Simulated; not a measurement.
Level of theory: DFT PBE, scalar-relativistic, plane waves, PAW, and for the lanthanide a 4f-in-core norm-conserving potential. All cells share a 690 eV cutoff and Γ-centred k meshes spaced at most about 0.3 Å⁻¹ (about 0.25 or finer for metals, 2π included). No spin polarisation in the final relaxations.

Temperature and zero-point effects are left out. All come from trial cells, and lower structures may exist.

Task: Order these relaxed structures of SmGaC by energy, lowest first, with the energy over the lowest of them.
1.

Space group P-6m2 (No. 187). a = 3.568 Å, b = 3.568 Å, c = 4.319 Å, α = 90.00°, β = 90.00°, γ = 120.00°
| atom | site | symmetry | x | y | z |
| --- | --- | --- | --- | --- | --- |
| Sm | 1a | -6m2 | 0.0000 | 0.0000 | 0.0000 |
| Ga | 1d | -6m2 | 0.3333 | 0.6667 | 0.5000 |
| C | 1f | -6m2 | 0.6667 | 0.3333 | 0.5000 |

2.

Space group P4/mmm (No. 123). a = 3.669 Å, b = 3.669 Å, c = 3.962 Å, α = 90.00°, β = 90.00°, γ = 90.00°
```
atom  site  symmetry       x       y       z
  Sm    1a     4/mmm  0.0000  0.0000  0.0000
  Ga    1d     4/mmm  0.5000  0.5000  0.5000
   C    1c     4/mmm  0.5000  0.5000  0.0000
```

3.

Space group P4mm (No. 99). a = 3.188 Å, b = 3.188 Å, c = 5.970 Å, α = 90.00°, β = 90.00°, γ = 90.00°
```tsv
atom	site	symmetry	x	y	z
Sm	1b	4mm	0.5000	0.5000	0.0802
Ga	1b	4mm	0.5000	0.5000	0.6077
C	1a	4mm	0.0000	0.0000	0.8934
```

4.

Space group P6_3/mmc (No. 194). a = 4.717 Å, b = 4.717 Å, c = 5.305 Å, α = 90.00°, β = 90.00°, γ = 120.00°
| atom | site | symmetry | x | y | z |
| --- | --- | --- | --- | --- | --- |
| Sm | 2c | -6m2 | 0.3333 | 0.6667 | 0.2500 |
| Ga | 2a | -3m. | 0.0000 | 0.0000 | 0.0000 |
| C | 2d | -6m2 | 0.3333 | 0.6667 | 0.7500 |

Result: 2 (0 meV/atom), 1 (50 meV/atom), 4 (430 meV/atom), 3 (837 meV/atom). Forms: 2 P4/mmm; 1 P-6m2; 4 P6_3/mmc; 3 P4mm. Counting C atoms around Ga and Sm (those within 1.25 times the shortest such distance or 1.15 times the sum of covalent radii, 1.27 where that leaves under three; the shortest distance is added where it exceeds 1.18 times the sum of covalent radii): cell 2 has Sm 4, Ga 2; cell 1 has Sm 6, Ga 3; cell 4 has Sm 5, Ga 6 from 3.0 Å; cell 3 has Sm 4, Ga 4 from 2.8 Å.

Cells relaxed within their symmetry can be saddle points. Some structure types and database cells were kept out of the candidates from the start, so a known form may be missing.

The lanthanide is trivalent by construction, without f bands, f moments or other valences.

Time and hardware: 4 of the runs behind this (PBE cell relaxation; inputs of 3 to 6 atoms) needed 1.7 to 4.4 min of wall time each, on one thread of Arm Neoverse V2. Launch command: `dft run input.yaml --threads 1 --pin off --max-ram 2560MiB --backend cpu --events-out ev --progress --plain --runs-dir out`. The hosts were shared, and the program was a development build.
